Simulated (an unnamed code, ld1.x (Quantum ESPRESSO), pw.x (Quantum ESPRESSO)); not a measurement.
## Equation-of-state test of one TM potential (K (Z = 19))

- Element: potassium (K)
- Generator: ld1.x (Quantum ESPRESSO) 7.5
- Type: norm-conserving Troullier–Martins (Kleinman–Bylander form)
- Functional: PBEsol
- Relativity: scalar-relativistic
- Frozen core: [Ar]
- Valence charge: 1
- Reference configuration: 3d0 4s0 4p1
- Partial waves: 4p (bound): rc 3.70 bohr; 3d (bound, empty): rc 4.20 bohr; 4f channel at 0.35 Ry: rc 4.25 bohr; 4s (bound, empty): rc 4.05 bohr
- Local potential: the s channel
- Core correction: none

Atomic tests: cutoffs needed: 6 Ry and 6 Ry (the cutoffs (Ry, on a coarse ladder) from which the occupation-weighted sum of valence levels, in a spherical-Bessel basis at the reference potential, stays within 10 and 1 mRy of its value at 400 Ry); ghost test: no extra level below or beside the all-electron valence levels (p, d, f, s tested) (spherical-Bessel basis up to 400 Ry, 20 bohr box); largest excitation error: +112 meV (all-electron minus pseudo) for 3d1 4s0 4p0, out of 4 test configurations.

Crystal test: sc K in pw.x 7.5, no spin, 8³ k-points, Fermi–Dirac smearing 0.01 Ry, cutoffs 35/140 Ry. The reference is all-electron LAPW (unnamed code) with the same functional, mesh and smearing; V0 and B0 come from Birch–Murnaghan fits to the pressures at five volumes. Errors are pseudo minus all-electron; Δ is the rms difference of the E(V) curves that follow from these fits, minima aligned, over ±6 % about the mean V0. Mesh and smearing are coarse, so the numbers serve the comparison and aren't converged zero-temperature values; the lattice is a test structure that the element need not adopt.

```
V (Å³/atom)  P all-electron (GPa)  P pseudo (GPa)
     72.273                  0.17           -0.29
     74.175                  0.08           -0.34
     76.077                  0.01           -0.39
     77.979                 -0.06           -0.42
     79.881                 -0.12           -0.46
```

All-electron: a0 = 4.241 Å (V0 = 76.30 Å³/atom), B0 = 2.8 GPa.

Pseudopotential: mean pressure error (GPa): -0.40. The pressure does not cross zero within the volumes sampled, so no fit is given. The largest radius (4.25 bohr) exceeds half the bond length (4.00 bohr), so the spheres overlap, which is one possible source of error among others. This is a poor potential for the solid.

Task: At the middle volume, how do free energy and pressure move when the wave cutoff is lowered (ecutrho kept at four times it)?

Result:

```csv
cutoff (Ry),shift of F (meV/atom),shift of P (GPa)
16,+0.4,-0.00
21,+0.1,+0.00
28,+0.0,+0.00
```

The run at the middle volume (35 k-points, 6 iterations) took about 3.7 s on one core of a shared host (Neoverse-V1, 32 threads, 247 GiB, load 11).
